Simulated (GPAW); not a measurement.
# Nb (Pm-3m) in GPAW: notebook

One crystal, Nb, is run at these levels: TPSS, revPBE, PW91, r2SCAN; tasks: relaxation of cell and atoms.

Everything below comes from runs of GPAW 26.7.0. Logs are shortened: lines on timing, memory, paths and dates and some standing lists are left out, and cuts for length are marked. The log counts tension as positive stress, the text compression.

**1. The crystal as given**

Symmetry: Pm-3m, No. 221, cubic system. The conventional cell has a = 2.720 Å, b = 2.720 Å, c = 2.720 Å, α = 90.00°, β = 90.00°, γ = 90.00°. Nb (site symmetry m-3m) is surrounded by 6 Nb at 2.72 Å.

The cell was built by a generator and needn't be a form met in nature.

**2. Relaxation of cell and atoms, TPSS**

The input, run.py:

```python
from ase.filters import FrechetCellFilter
from ase.io import read, write
from ase.optimize import BFGS
from gpaw import GPAW, PW

atoms = read('POSCAR')

calc = GPAW(mode=PW(600),
            xc='MGGA_X_TPSS+MGGA_C_TPSS',
            kpts={'size': (8, 8, 8), 'gamma': True},
            occupations={'name': 'fermi-dirac', 'width': 0.05},
            nbands=15,
            convergence={'density': 1e-05, 'energy': 1e-05},
            eigensolver='davidson',
            maxiter=150,
            txt='gpaw.txt')
atoms.calc = calc
opt = BFGS(FrechetCellFilter(atoms), trajectory='relax.traj', logfile='-')
done = opt.run(fmax=0.02, steps=60)
calc.write('gs.gpw')
write('result.traj', atoms)
print('Converged:', done)
print('Cell:', atoms.cell.cellpar().round(4))
print('Volume:', round(atoms.get_volume(), 4))
print(atoms.get_scaled_positions().round(5))
```

The input, POSCAR:

```
Nb
1.0
    2.7196400000      0.0000000000      0.0000000000
    0.0000000000      2.7196400000      0.0000000000
    0.0000000000      0.0000000000      2.7196400000
Nb
1
Direct
    0.5000000000      0.5000000000      0.5000000000
```

Potentials or basis: GPAW PAW data sets (gpaw-data 1.2.1), pw.

Started as:

```
$ OMP_NUM_THREADS=1 python run.py
```

gpaw.txt:

```text
__  _  _
 | _ |_)|_||  |
 |__||  | ||/\| - 26.7.0

Input parameters:
  mode=PW(ecut=600.0),
  convergence={'density': 1e-05, 'energy': 1e-05},
  eigensolver=Davidson(niter=2),
  kpts=MonkhorstPack(size=(8, 8, 8), gamma=True),
  maxiter=150,
  nbands=15,
  occupations=Occupations(name='fermi-dirac', width=0.05),
  xc=XC(name='MGGA_X_TPSS+MGGA_C_TPSS')

Diagonalizing LCAO Hamiltonian
Converting LCAO to pw mode
   .------.
  /|      |
 * |      |
 | .-Nb---.
 |/      /
 *------*

Atoms  # Å, Bohr magnetons
|   | symbol |        x |        y |        z |    initial magnetic moments |
|---|--------|----------|----------|----------|-----------------------------|
| 0 |     Nb | 1.359820 | 1.359820 | 1.359820 | ( 0.0000,  0.0000,  0.0000) |

Unit cell  # Å
| periodic |        x |        y |        z |  lengths |    angles |
|----------|----------|----------|----------|----------|-----------|
|      yes | 2.719640 | 0.000000 | 0.000000 | 2.719640 | 90.000000 |
|      yes | 0.000000 | 2.719640 | 0.000000 | 2.719640 | 90.000000 |
|      yes | 0.000000 | 0.000000 | 2.719640 | 2.719640 | 90.000000 |

Number of symmetries: 48
Symmetry operations  # r_c * U_cc + t_c -> r_c
|    | kind |            matrix            |
|----|------|------------------------------|
|  0 |  E   |  1, 0, 0,  0, 1, 0,  0, 0, 1 |
|  1 |  σ   |  1, 0, 0,  0, 1, 0,  0, 0,-1 |
|  2 |  σ   |  1, 0, 0,  0, 0, 1,  0, 1, 0 |
|  3 |  C4  |  1, 0, 0,  0, 0, 1,  0,-1, 0 |
|  4 |  C4  |  1, 0, 0,  0, 0,-1,  0, 1, 0 |
|  5 |  σ   |  1, 0, 0,  0, 0,-1,  0,-1, 0 |
|  6 |  σ   |  1, 0, 0,  0,-1, 0,  0, 0, 1 |
|  7 |  C2  |  1, 0, 0,  0,-1, 0,  0, 0,-1 |
|  8 |  σ   |  0, 1, 0,  1, 0, 0,  0, 0, 1 |
|  9 |  C2  |  0, 1, 0,  1, 0, 0,  0, 0,-1 |
| 10 |  C3  |  0, 1, 0,  0, 0, 1,  1, 0, 0 |
| 11 |  S6  |  0, 1, 0,  0, 0, 1, -1, 0, 0 |
| 12 |  S6  |  0, 1, 0,  0, 0,-1,  1, 0, 0 |
[... 134 lines left out ...]
xc functional:
  name: MGGA_X_TPSS+MGGA_C_TPSS with 2 nearest neighbor stencil

convergence criteria:
- Maximum integral of absolute [dens]ity change: 1e-05 electrons / valence electron
- Maximum [total energy] change in last 3 cyles: 1e-05 eV / valence electron
- Maximum integral of absolute [eigenst]ate change: 4e-08 eV^2 / valence electron
maximum number of iterations: 150

SCF iterations
|iter     | |      energy | eigst |  dens |
|---------|-|-------------|-------|-------|
|iter:   1| |  567.123628 | +4.97 |       |
|iter:   2| |  -16.392056 | +1.49 | -0.11 |
|iter:   3| |  -16.672128 | -0.23 | -1.34 |
|iter:   4| |  -16.693157 | -1.68 | -1.46 |
|iter:   5| |  -16.708635 | -2.84 | -1.56 |
|iter:   6| |  -16.714524 | -3.15 | -1.83 |
|iter:   7| |  -16.714626 | -4.50 | -2.57 |
|iter:   8| |  -16.714547c| -4.79 | -2.73 |
|iter:   9| |  -16.714542c| -6.37 | -3.22 |
|iter:  10| |  -16.714535c| -6.80 | -3.26 |
|iter:  11| |  -16.714532c| -7.73c| -3.34 |
|iter:  12| |  -16.714522c| -6.33 | -3.39 |
|iter:  13| |  -16.714523c| -7.13 | -3.88 |
|iter:  14| |  -16.714523c| -8.91c| -4.70 |
|iter:  15| |  -16.714523c| -9.47c| -5.16c|

Converged in 15 steps
Energy contributions relative to reference atoms: (reference = -103906.147789)

Energy contributions:
  Kinetic:          -5.692916
  Coulomb:           1.499348
  Zero:             -0.000409
  External:          0.000000
  Xc:              -12.515464
  Entropy:          -0.010163
  Spinorbit:         0.000000
  ----------------------------
  Free energy:     -16.719604
  Extrapolated:    -16.714523

dipole moment: (0.000000, 0.000000, 0.000000)  # |e|*Ang

Fermi level: 10.042
Eigenvalues  # (at kpt = [0.000, 0.000, 0.000])
| band index |      eig [eV] | occ [0-2] |
|------------|---------------|-----------|
|          0 |       -45.387 |     2.000 |
|          1 |       -20.481 |     2.000 |
|          2 |       -20.481 |     2.000 |
|          3 |       -20.481 |     2.000 |
|          4 |         4.389 |     2.000 |
|          5 |         7.183 |     2.000 |
|          6 |         7.183 |     2.000 |
|          7 |        15.070 |     0.000 |
|          8 |        15.070 |     0.000 |
|          9 |        15.070 |     0.000 |
|         10 |        24.563 |     0.000 |
|         11 |        24.563 |     0.000 |
|         12 |        24.563 |     0.000 |
|         13 |        31.013 |     0.000 |
|         14 |        31.757 |     0.000 |

No gap
No difference between direct/indirect transitions

Stress tensor  # eV/Ang^3
|        x |        y |        z |
|----------|----------|----------|
| 0.027525 | 0.000000 | 0.000000 |
| 0.000000 | 0.027525 | 0.000000 |
| 0.000000 | 0.000000 | 0.027525 |

Forces  # eV/Ang
|       x |       y |       z |
|---------|---------|---------|
| 0.00000 | 0.00000 | 0.00000 |  # Nb   0

Interpolating wave functions to new cell
   .------.
  /|      |
 * |      |
 | .-Nb---.
 |/      /
 *------*

Atoms  # Å, Bohr magnetons
|   | symbol |        x |        y |        z |    initial magnetic moments |
|---|--------|----------|----------|----------|-----------------------------|
| 0 |     Nb | 1.349106 | 1.349106 | 1.349106 | ( 0.0000,  0.0000,  0.0000) |

Unit cell  # Å
| periodic |        x |        y |        z |  lengths |    angles |
|----------|----------|----------|----------|----------|-----------|
|      yes | 2.698213 | 0.000000 | 0.000000 | 2.698213 | 90.000000 |
|      yes | 0.000000 | 2.698213 | 0.000000 | 2.698213 | 90.000000 |
|      yes | 0.000000 | 0.000000 | 2.698213 | 2.698213 | 90.000000 |

Number of symmetries: 48
Symmetry operations  # r_c * U_cc + t_c -> r_c
|    | kind |            matrix            |
|----|------|------------------------------|
|  0 |  E   |  1, 0, 0,  0, 1, 0,  0, 0, 1 |
|  1 |  σ   |  1, 0, 0,  0, 1, 0,  0, 0,-1 |
|  2 |  σ   |  1, 0, 0,  0, 0, 1,  0, 1, 0 |
|  3 |  C4  |  1, 0, 0,  0, 0, 1,  0,-1, 0 |
|  4 |  C4  |  1, 0, 0,  0, 0,-1,  0, 1, 0 |
|  5 |  σ   |  1, 0, 0,  0, 0,-1,  0,-1, 0 |
|  6 |  σ   |  1, 0, 0,  0,-1, 0,  0, 0, 1 |
|  7 |  C2  |  1, 0, 0,  0,-1, 0,  0, 0,-1 |
|  8 |  σ   |  0, 1, 0,  1, 0, 0,  0, 0, 1 |
|  9 |  C2  |  0, 1, 0,  1, 0, 0,  0, 0,-1 |
| 10 |  C3  |  0, 1, 0,  0, 0, 1,  1, 0, 0 |
| 11 |  S6  |  0, 1, 0,  0, 0, 1, -1, 0, 0 |
| 12 |  S6  |  0, 1, 0,  0, 0,-1,  1, 0, 0 |
[... 134 lines left out ...]
xc functional:
  name: MGGA_X_TPSS+MGGA_C_TPSS with 2 nearest neighbor stencil

convergence criteria:
- Maximum integral of absolute [dens]ity change: 1e-05 electrons / valence electron
- Maximum [total energy] change in last 3 cyles: 1e-05 eV / valence electron
- Maximum integral of absolute [eigenst]ate change: 4e-08 eV^2 / valence electron
maximum number of iterations: 150

SCF iterations
|iter     | |      energy | eigst |  dens |
|---------|-|-------------|-------|-------|
|iter:   1| |  278.519211 |       |       |
|iter:   2| |  -16.415946 | +1.61 | -1.30 |
|iter:   3| |  -16.708882 | +0.20 | -1.92 |
|iter:   4| |  -16.720182 | -1.22 | -2.09 |
|iter:   5| |  -16.722165 | -2.45 | -2.46 |
|iter:   6| |  -16.722483 | -3.79 | -2.62 |
|iter:   7| |  -16.722696 | -4.83 | -2.67 |
|iter:   8| |  -16.723069 | -5.44 | -2.84 |
|iter:   9| |  -16.723166 | -5.57 | -3.00 |
|iter:  10| |  -16.723144c| -7.27 | -3.01 |
|iter:  11| |  -16.723103c| -6.06 | -3.04 |
|iter:  12| |  -16.723081c| -6.04 | -3.22 |
|iter:  13| |  -16.723077c| -6.23 | -3.52 |
|iter:  14| |  -16.723077c| -7.90c| -4.42 |
|iter:  15| |  -16.723077c| -9.15c| -4.74 |
|iter:  16| |  -16.723077c|-10.46c| -5.88c|

Converged in 16 steps
Energy contributions relative to reference atoms: (reference = -103906.147789)

Energy contributions:
  Kinetic:          -4.216861
  Coulomb:           0.385137
  Zero:             -0.004239
  External:          0.000000
  Xc:              -12.882275
  Entropy:          -0.009678
  Spinorbit:         0.000000
  ----------------------------
  Free energy:     -16.727916
  Extrapolated:    -16.723077

dipole moment: (0.000000, 0.000000, 0.000000)  # |e|*Ang

Fermi level: 10.364
Eigenvalues  # (at kpt = [0.000, 0.000, 0.000])
| band index |      eig [eV] | occ [0-2] |
|------------|---------------|-----------|
|          0 |       -45.059 |     2.000 |
|          1 |       -20.103 |     2.000 |
|          2 |       -20.103 |     2.000 |
|          3 |       -20.103 |     2.000 |
|          4 |         4.654 |     2.000 |
|          5 |         7.408 |     2.000 |
|          6 |         7.408 |     2.000 |
|          7 |        15.531 |     0.000 |
|          8 |        15.531 |     0.000 |
|          9 |        15.531 |     0.000 |
|         10 |        25.091 |     0.000 |
|         11 |        25.091 |     0.000 |
|         12 |        25.091 |     0.000 |
|         13 |        31.666 |     0.000 |
|         14 |        32.373 |     0.000 |

No gap
No difference between direct/indirect transitions

Stress tensor  # eV/Ang^3
|         x |         y |        z |
|-----------|-----------|----------|
|  0.008139 | -0.000000 | 0.000000 |
| -0.000000 |  0.008139 | 0.000000 |
|  0.000000 |  0.000000 | 0.008139 |

Forces  # eV/Ang
|        x |        y |       z |
|----------|----------|---------|
| -0.00000 | -0.00000 | 0.00000 |  # Nb   0

Interpolating wave functions to new cell

       Nb

Atoms  # Å, Bohr magnetons
|   | symbol |        x |        y |        z |    initial magnetic moments |
|---|--------|----------|----------|----------|-----------------------------|
| 0 |     Nb | 1.344781 | 1.344781 | 1.344781 | ( 0.0000,  0.0000,  0.0000) |

Unit cell  # Å
| periodic |        x |        y |        z |  lengths |    angles |
|----------|----------|----------|----------|----------|-----------|
|      yes | 2.689563 | 0.000000 | 0.000000 | 2.689563 | 90.000000 |
|      yes | 0.000000 | 2.689563 | 0.000000 | 2.689563 | 90.000000 |
|      yes | 0.000000 | 0.000000 | 2.689563 | 2.689563 | 90.000000 |

Number of symmetries: 48
Symmetry operations  # r_c * U_cc + t_c -> r_c
|    | kind |            matrix            |
|----|------|------------------------------|
|  0 |  E   |  1, 0, 0,  0, 1, 0,  0, 0, 1 |
|  1 |  σ   |  1, 0, 0,  0, 1, 0,  0, 0,-1 |
|  2 |  σ   |  1, 0, 0,  0, 0, 1,  0, 1, 0 |
|  3 |  C4  |  1, 0, 0,  0, 0, 1,  0,-1, 0 |
|  4 |  C4  |  1, 0, 0,  0, 0,-1,  0, 1, 0 |
|  5 |  σ   |  1, 0, 0,  0, 0,-1,  0,-1, 0 |
|  6 |  σ   |  1, 0, 0,  0,-1, 0,  0, 0, 1 |
|  7 |  C2  |  1, 0, 0,  0,-1, 0,  0, 0,-1 |
|  8 |  σ   |  0, 1, 0,  1, 0, 0,  0, 0, 1 |
|  9 |  C2  |  0, 1, 0,  1, 0, 0,  0, 0,-1 |
| 10 |  C3  |  0, 1, 0,  0, 0, 1,  1, 0, 0 |
| 11 |  S6  |  0, 1, 0,  0, 0, 1, -1, 0, 0 |
| 12 |  S6  |  0, 1, 0,  0, 0,-1,  1, 0, 0 |
[... 134 lines left out ...]
xc functional:
  name: MGGA_X_TPSS+MGGA_C_TPSS with 2 nearest neighbor stencil

convergence criteria:
- Maximum integral of absolute [dens]ity change: 1e-05 electrons / valence electron
- Maximum [total energy] change in last 3 cyles: 1e-05 eV / valence electron
- Maximum integral of absolute [eigenst]ate change: 4e-08 eV^2 / valence electron
maximum number of iterations: 150

SCF iterations
|iter     | |      energy | eigst |  dens |
|---------|-|-------------|-------|-------|
|iter:   1| |  -37.419811 |       |       |
|iter:   2| |  -16.439533 | +1.48 | -1.39 |
|iter:   3| |  -16.706375 | +0.25 | -2.22 |
|iter:   4| |  -16.722071 | -0.97 | -2.59 |
|iter:   5| |  -16.723570 | -2.23 | -2.63 |
|iter:   6| |  -16.723870 | -3.36 | -2.79 |
|iter:   7| |  -16.723943 | -4.55 | -2.80 |
|iter:   8| |  -16.723941c| -5.81 | -2.90 |
|iter:   9| |  -16.723928c| -6.98 | -2.99 |
|iter:  10| |  -16.723906c| -6.72 | -3.03 |
|iter:  11| |  -16.723863c| -5.68 | -3.10 |
|iter:  12| |  -16.723856c| -6.16 | -3.43 |
|iter:  13| |  -16.723857c| -6.88 | -3.99 |
|iter:  14| |  -16.723857c| -7.89c| -4.43 |
|iter:  15| |  -16.723857c| -9.57c| -5.17c|

Converged in 15 steps
Energy contributions relative to reference atoms: (reference = -103906.147789)

Energy contributions:
  Kinetic:          -3.598971
  Coulomb:          -0.080536
  Zero:             -0.005738
  External:          0.000000
  Xc:              -13.033880
  Entropy:          -0.009465
  Spinorbit:         0.000000
  ----------------------------
  Free energy:     -16.728590
  Extrapolated:    -16.723857

dipole moment: (0.000000, 0.000000, 0.000000)  # |e|*Ang

Fermi level: 10.496
Eigenvalues  # (at kpt = [0.000, 0.000, 0.000])
| band index |      eig [eV] | occ [0-2] |
|------------|---------------|-----------|
|          0 |       -44.926 |     2.000 |
|          1 |       -19.948 |     2.000 |
|          2 |       -19.948 |     2.000 |
|          3 |       -19.948 |     2.000 |
|          4 |         4.763 |     2.000 |
|          5 |         7.500 |     2.000 |
|          6 |         7.500 |     2.000 |
|          7 |        15.720 |     0.000 |
|          8 |        15.720 |     0.000 |
|          9 |        15.720 |     0.000 |
|         10 |        25.308 |     0.000 |
|         11 |        25.308 |     0.000 |
|         12 |        25.308 |     0.000 |
|         13 |        31.940 |     0.000 |
|         14 |        32.626 |     0.000 |

No gap
No difference between direct/indirect transitions

Stress tensor  # eV/Ang^3
|         x |         y |         z |
|-----------|-----------|-----------|
| -0.000277 |  0.000000 |  0.000000 |
|  0.000000 | -0.000277 |  0.000000 |
|  0.000000 |  0.000000 | -0.000277 |

Forces  # eV/Ang
|       x |       y |       z |
|---------|---------|---------|
| 0.00000 | 0.00000 | 0.00000 |  # Nb   0

# Writing to gs.gpw (mode='')
```

Wall time 57 s (1 thread of Arm Neoverse V1, shared host); peak memory 0.41 GiB.

What came out:

```yaml
Free_energy: -16.7286 eV
Relaxed_volume: 19.46 Å³/atom
Relaxed_cell: a = 2.690 Å, b = 2.690 Å, c = 2.690 Å, α = 90.00°, β = 90.00°, γ = 90.00°
Space_group_after_relaxing_to_0.05_Å: Pm-3m (No. 221)
Energy_gained_by_relaxing: 9.3 meV/atom
Ionic_steps: 3
Pressure_after_relaxing: 0.0 GPa
Band_gap_on_the_k_mesh: none (metal or under the smearing width)
```

The path:
```
step  energy change (eV)  largest force (eV/Å)  pressure (GPa)  volume (Å³)
   1              0.0000                0.0000           -4.41        20.12
   2             -0.0086                0.0000           -1.30        19.64
   3             -0.0093                0.0000            0.04        19.46
```

Final structure:
```
Nb
1.0
     2.68956    0.00000    0.00000
     0.00000    2.68956    0.00000
     0.00000    0.00000    2.68956
Nb
1
Cartesian
  1.3448 1.3448 1.3448
```

Caveat: the real-space grid changes only in steps as the cell moves; the PAW data sets were made with another functional, which shifts forces and pressure a little.

[end of part 1 of 2]
